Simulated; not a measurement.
# Run, CdI2

The input, for the program (plane waves, PAW):

```yaml
crystal:
  lattice:
    - [2.17422, 3.765858, 0.0]
    - [-2.17422, 3.765858, 0.0]
    - [0.0, 0.0, 13.706587]
  atoms:
    - { symbol: I, position: [0.3333, 0.3334, 0.0] }
    - { symbol: I, position: [0.6666, 0.6667, 0.5] }
    - { symbol: Cd, position: [0.3333, 0.3334, 0.375] }
    - { symbol: Cd, position: [0.6666, 0.6667, 0.875] }
    - { symbol: I, position: [0.0, 0.0, 0.25] }
    - { symbol: I, position: [0.0, 0.0, 0.75] }
  symmetry: { tolerance: 0.0003 }
kpoints:
  mp_grid: { grid: [7, 7, 2], shift: [0, 0, 0] }
  band_path:
    path:
      - [0.0, 0.0, 0.0]
      - [0.49999997, -1.0e-07, 0.0]
      - [0.66666657, 0.33333318, 0.0]
      - [0.0, 0.0, 0.0]
      - [0.0, 0.0, 0.5]
      - [0.49999997, -1.0e-07, 0.5]
      - [0.66666657, 0.33333318, 0.5]
      - [0.0, 0.0, 0.5]
      - [0.49999997, -1.0e-07, 0.5]
      - [0.49999997, -1.0e-07, 0.0]
      - [0.66666657, 0.33333318, 0.5]
    npoints: 6
magnetization:
  spin_polarized: false
scf:
  occupations: { method: gaussian, width: 0.0139 }
  lower_state_search: "off"
  max_iter: 200
hamiltonian:
  pseudopotentials: { kind: paw }
  xc: lda
basis:
  ecutwfc: 420
  fft_grid_basis: typed
output:
  forces: true
  stress: true
  eigenvalues: true
  bader: true
  populations: true
  elf: true
  write_potential: true
  volumetric_format: npy
  dos:
    e_range: [-12, 8]
    de: 0.05
    projected: { site_lists: { Cd: [Cd], I: [I] } }
checkpoint:
  read: saved_state
```

The saved state is an earlier solution for the same cell, perhaps on another mesh. 

Parts of the output:

```
SCF iter   1: F=—  Δρ=5.51e-4  dr2=2.94e-3
SCF iter   2: F=—  Δρ=2.20e-4  dr2=2.83e-4
SCF iter   3: F=—  Δρ=7.53e-5  dr2=2.28e-5
SCF iter   4: F=—  Δρ=2.68e-5  dr2=2.81e-6
SCF iter   5: F=—  Δρ=1.08e-5  dr2=2.76e-7
SCF iter   6: F=-45662.1864 eV  Δρ=2.92e-6  dr2=2.21e-8
Free energy (F): -45662.1864 eV
Harris-Foulkes:  -45662.1864 eV  (|F-HF|=2.35e-8)
Internal energy: -45662.1864 eV  (E = F + TS)
E sigma→0 (E₀):  -45662.1864 eV
Fermi energy:    6.3057 eV
--- Per-component energies (eV) ---
  E_band       = -2601.8510
  E_kinetic    = 1765.2405
  E_local      = -16975.1874  (includes V_loc(G=0)·N_el)
  E_nonlocal   = -260.4863
  E_hartree    = 8292.0861
  E_xc         = -856.9496
  E_vxc        = -953.0641  (∫ρ·V_xc dr)
  E_paw        = -26535.1700  (= ΣΔE_a)
  E_vpaw       = -2762.5281  (= ΣTr[D̂ρ^β])
  E_aug_tail   = 0.0004  (compensation charges beyond the density's cutoff)
  E_ewald      = -11096.3782
  E_core_change = 4.6580  (= ΣΔE_core)
  E_smearing   =  0.0000  (= −TS)
--- Forces (eV/Å), atoms counted from 1 ---
  atom   1  I      0.0000     0.0000    -0.4218
  atom   2  I      0.0000     0.0000    -0.4218
  atom   3  Cd     0.0000     0.0000     0.0041
  atom   4  Cd     0.0000     0.0000     0.0041
  atom   5  I      0.0000     0.0000     0.4176
  atom   6  I      0.0000     0.0000     0.4176
--- Stress (GPa, compression-positive) ---
       -3.4507       0.0000       0.0000
        0.0000      -3.4507       0.0000
        0.0000       0.0000      -2.7490
  P = ⅓ Tr σ = -3.2168 GPa (-32.168 kbar)
--- Löwdin populations: 6 sites ---
  site symbol       q [e]
     0      I     17.4474
     1      I     17.4474
     2     Cd     18.8628
     3     Cd     18.8628
     4      I     17.4470
     5      I     17.4470
  spilling = 0.0045 (of n_electrons = 108.0000)
```

Origin: a known structure type with other elements, at an estimated volume, so it need not be a known compound.

Timing: the run behind this (6 atoms in its input) needed 1.8 min of wall time on one thread (processor not recorded). The program was a development build.
